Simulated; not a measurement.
# Piezoelectric tensor of SiAgP

Computed with DFT PBE, scalar-relativistic, plane waves, PAW. Cutoff 420 eV, 9×9×9 k-points (Γ-centred), fixed occupations. No spin polarisation.

Relaxed structure:
```
CELL_PARAMETERS angstrom
1.75011 1.01042 5.94306
-1.75011 1.01042 5.94306
0.00000 -2.02085 5.94306
ATOMIC_POSITIONS crystal
Si 0.72759 0.72759 0.72759
Ag 0.86400 0.86400 0.86400
P 0.00111 0.00111 0.00111
```

This structure is a trial: an element of a database structure was replaced and the cell relaxed, so another structure or a mixture of phases may lie lower.

(1) Give the relaxed-ion proper piezoelectric stress tensor e_iJ (C/m², Voigt columns xx yy zz yz xz xy).

(2) With the elastic constants (GPa, Voigt order)
```
117.6  22.0  26.1   1.9   0.0   0.0
 22.0 117.6  26.1  -1.9   0.0   0.0
 26.1  26.1 247.8   0.0   0.0   0.0
  1.9  -1.9   0.0  10.8   0.0   0.0
  0.0   0.0   0.0   0.0  10.8   1.9
  0.0   0.0   0.0   0.0   1.9  47.8
```
find the strain coefficients d = e·C⁻¹ (pC/N).

## Answers

(1)
```
x    0.000  0.000  0.000  0.000  0.082  0.079
y    0.079 -0.079  0.000  0.082  0.000  0.000
z    0.040  0.040 -0.253  0.000  0.000  0.000
```
Signs follow the orientation of the cell as given.

(2)
```
x    0.0  0.0  0.0  0.0  7.4  1.4
y    0.7 -0.7  0.0  7.4  0.0  0.0
z    0.5  0.5 -1.1  0.0  0.0  0.0
```

Time and hardware: the PBE elastic-constant run behind this (3 atoms in its input) took 6.5 min (wall time) on one thread (processor not recorded). The program was a development build.
